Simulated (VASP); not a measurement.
# NO₂: hyperfine tensors, by functional and GGA

NO₂, molecule in box, 3 atoms in the cell.

| Functional | GGA | LASPH | Contact coupling of N (MHz) | Contact coupling of O (MHz) |
|---|---|---|---|---|
| LDA | CA | T | 147.7 | -38.2 |
| PBE | PE | T | 148.8 | -41.4 |
| PBEsol | PS | T | 149.4 | -42.5 |
| RPBE | RP | T | 148.6 | -42.9 |
| r2SCAN | default | T | 157.2 | -58.8 |
| SCAN | default | T | 150.2 | -64.5 |
| PBE | PE | F | 149.2 | -42.1 |

## Input of the first row

INCAR:
```
GGA = CA
PREC = Accurate
ENCUT = 600
EDIFF = 1E-7
LREAL = F
LASPH = T
ALGO = Normal
NELM = 120
LWAVE = F
LCHARG = F
ISMEAR = 0
SIGMA = 0.01
ISPIN = 2
MAGMOM = 0.333 0.333 0.333
LORBIT = 11
NUPDOWN = 1
LHYPERFINE = T
NGYROMAG = -5.7742 3.0777
```

KPOINTS:
```
k-points
0
Gamma
  1 1 1
```

POSCAR:
```
NO2
1.0
   11.0000000000      0.0000000000      0.0000000000
    0.0000000000      9.0000000000      0.0000000000
    0.0000000000      0.0000000000      8.0000000000
O N
2 1
Direct
    0.3980641567      0.5288677964      0.5007336143
    0.6008646365      0.5324180694      0.4991300573
    0.5000772068      0.4778441343      0.4984793284
```

Commands:
```
cat potpaw_LDA.64/O/POTCAR potpaw_LDA.64/N/POTCAR > POTCAR
mpirun -np 4 vasp_gam > vasp.out
```

Changes of the last row against the first:
```
- GGA = CA
- LASPH = True
+ GGA = PE
+ LASPH = False
- cat potpaw_LDA.64/O/POTCAR potpaw_LDA.64/N/POTCAR > POTCAR
+ cat potpaw_PBE.64/O/POTCAR potpaw_PBE.64/N/POTCAR > POTCAR
```

VASP 6.6.1 took 41 s on 4 cores (Intel Xeon Platinum 8259CL @ 2.50GHz (Skylake/Cascade Lake)), a shared host.
